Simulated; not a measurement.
## Trial structures of BeZn2Te3: starts and ends

Computed with an electronic-structure code, DFT PBE, scalar-relativistic, plane waves, PAW. All cells share a 420 eV cutoff and Γ-centred k meshes spaced about 0.3 Å⁻¹ or finer (0.25 for metals, 2π included). No spin polarisation in the final relaxations.

Each guess was relaxed in cell and atoms at zero pressure, within the symmetry of its start. All energies are static (0 K, no zero-point motion). Coordination counts Te atoms around Be and Zn (those within 1.25 times the shortest such distance or 1.15 times the sum of covalent radii, 1.27 where that leaves under three).

```tsv
guess	made from	start group	V start (Å³/atom)	end group	V end (Å³/atom)	coordination at the end	gap on mesh (eV)	E over the lowest end (meV/atom)
1	a cell proposed by chemical analogy	Imm2	25.7	Imm2	27.1	Be 4, Zn 4	1.72	1
2	a cell proposed by chemical analogy	I-4m2	25.6	?	?	?	?	?
3	a cell proposed by chemical analogy	P3m1	25.7	P3m1	27.2	Be 4, Zn 4	1.61	20
4	a cell proposed by chemical analogy	Cmc2_1	25.6	Cmc2_1	27.0	Be 4, Zn 4	1.75	0
```

Guess 2 as it starts:

```cif
data_structure
_symmetry_space_group_name_H-M 'P 1'
_symmetry_Int_Tables_number 1
_cell_length_a 9.3283
_cell_length_b 9.3283
_cell_length_c 9.3283
_cell_angle_alpha 154.169
_cell_angle_beta 154.169
_cell_angle_gamma 36.854
_cell_volume 153.89
loop_
_atom_site_label
_atom_site_type_symbol
_atom_site_fract_x
_atom_site_fract_y
_atom_site_fract_z
_atom_site_occupancy
Be1 Be 0.00000 0.00000 0.00000 1
Zn1 Zn 0.66667 0.66667 0.00000 1
Zn2 Zn 0.33333 0.33333 0.00000 1
Te1 Te 0.25000 0.75000 0.50000 1
Te2 Te 0.58333 0.08333 0.50000 1
Te3 Te 0.91667 0.41667 0.50000 1
```

**Question.** Fill in the missing row: what does this guess relax into, and where does it rank?

**Answer.** It ends in Be and Zn ordered on zinc blende sites, space group I-4m2 (No. 119), with a = 4.236 Å, c = 18.149 Å, 27.1 Å³/atom and a gap of 1.68 eV; its coordination is Be 4, Zn 4. It lies 9 meV/atom over the lowest end, above guess 1 and below guess 3. Counting Te atoms around Be and Zn, this end and the lowest (guess 4) both have Be 4, Zn 4.

```xyz
6
Lattice="-2.1179 2.1179 9.0746 2.1179 -2.1179 9.0746 2.1179 2.1179 -9.0746" Properties=species:S:1:pos:R:3 pbc="T T T"
Be    0.0000    0.0000    0.0000
Zn    0.0000    0.0000   12.0185
Zn    0.0000    0.0000    6.1307
Te    2.1179    0.0000    4.5373
Te    0.0000    2.1179    1.3372
Te    0.0000    2.1179    7.7374
```

Energies over the elements count from the elements' standard structures at the same level, with no fitted energy shifts.

**Question.** Is the lowest end bound against the elements?

**Answer.** Yes: its formation energy is −0.421 eV/atom. It lies below the elements, which doesn't yet make it stable against other compounds or structures.

Spin–orbit coupling, which can matter for Te, is left out. Kohn–Sham gaps at this level usually fall short of measured ones. The missing spin–orbit coupling can work the other way here. The reference form of Te is held partly by dispersion forces, which this level lacks. With atoms moved at random, Cmc2_1 and Imm2 came back. Without a clear test, and held by symmetry: I-4m2 and P3m1. A lower structure may well exist outside this small set. Some candidate types were left out of the draw beforehand, so a known form may be missing.

Time and hardware: 8 of the runs behind this (PBE cell relaxation; inputs of 6 to 12 atoms) took 65 s to 7.7 min of wall time each (median 2.9 min), on one thread of Intel Xeon at 2.5 GHz (Skylake/Cascade Lake). Launch command: `dft run input.yaml --threads 1 --pin off --max-ram 2560MiB --backend cpu --events-out ev --progress --plain --runs-dir out`. The hosts were shared with other jobs. The program was a development build.
